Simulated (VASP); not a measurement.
The system is CrTe2.

```
Cr Te
1.0
     0.00000    3.25960    3.25960
     3.25960    0.00000    3.25960
     3.25960    3.25960    0.00000
Cr Te
1 2
Cartesian
  0.0000 0.0000 0.0000
  1.6298 1.6298 1.6298
  4.8894 4.8894 4.8894
```

The cell comes from a database or a generator and needn't be the stable form of this composition.

Base run:

```yaml
Program: VASP 6.6.1
Functional: r2SCAN
Potentials_or_basis: VASP PAW PBE potentials, release 64 (Cr_pv, Te)
Cutoff: 520 eV
k_mesh: 5 × 5 × 5
Occupations: gaussian, width 0.05 eV
Spin: collinear spin, ferromagnetic start
Starting_moments: "[3.0, 0.0, 0.0] μB"
Hubbard_terms: Cr d U = 8 eV
```

Its results: band gap on the k mesh none (metal or under the smearing width); pressure 18.4 GPa; net moment 4.06 μB per cell; site moments Cr +4.33; Te -0.20 μB.

**Question.** The run is repeated on the same cell with these changes: hubbard terms from Cr d U = 8 eV to Cr d U = 2 eV. What comes out?

**Answer.** Band gap on the k mesh none (metal or under the smearing width); pressure 13.2 GPa; net moment 2.82 μB per cell; site moments Cr +3.53; Te -0.35 μB.

Caveats: the PAW data sets were made with another functional, which shifts forces and pressure a little; a cell with one magnetic atom can't hold antiferromagnetic order, which such compounds often take; the U is typed as a test and isn't derived for this compound.

Not every run made on this cell is shown here.

Time and hardware: of two timed runs behind this (r2SCAN+U single point; inputs of 3 atoms), the shorter took 94 s of wall time and the longer 2 min, on one MPI rank of Intel Xeon Platinum 8488C (Sapphire Rapids). Launch command: `mpirun -np 1 vasp_std > vasp.out`. The hosts were shared, so the times are rough.
